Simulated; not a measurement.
## Formation energy of ThSi in the FeB-type structure

Method: PBE, scalar-relativistic; no spin polarisation; PAW, 420 eV, 4×8×6 k-mesh, Gaussian smearing of 0.05 eV. The datasets are the program's generated set soft_2.

The start was a prototype's sites filled with these elements; the Crystallography Open Database holds the compound in this structure.

It takes space group Pnma (No. 62, orthorhombic). Conventional cell: a = 7.924 Å, b = 4.157 Å, c = 5.900 Å, α = 90.00°, β = 90.00°, γ = 90.00°. Around Th (site symmetry m) lie 7 Si at 3.05 to 3.21 Å. Si (site symmetry m) is surrounded by 2 Si at 2.64 Å. (Neighbours are counted to 15 % beyond the shortest distance.)

The elements were computed in their standard states with the same datasets, cutoff and functional (metals past bismuth relaxed, though not below 94.5 % of their measured volumes, the rest of the way estimated from pressure and bulk modulus). Absolute energies hang on the potentials; compare differences alone.

Energy of the relaxed cell (8 atoms, smearing extrapolated to zero): -55483.452 eV. Elements, in eV/atom: Th -13233.677, Si -635.810.

What is the formation energy?

[-55483.452 − (4 × -13233.677 + 4 × -635.810)] / 8 = -0.69 eV/atom, or -66 kJ per mole of atoms.

The value is for 0 K, without zero-point energy. A negative value shows stability against the elements alone, not against other compounds or structures.

No spin–orbit coupling, a notable omission for heavy elements.

Wall times with 8 atoms in the input, where recorded: PBE fixed-volume relaxation (7 runs), 50 to 62 s each; PBE single point, 72 s. They ran on 4 threads of Arm Neoverse V1. Launch command: `dft run input.yaml --threads 4 --pin off --max-ram 8192MiB --backend cpu --events-out ev --progress --plain --runs-dir out`. The times give a sense of scale, and aren't a controlled comparison. The hosts were shared, so the times are rough. The program was a development build.
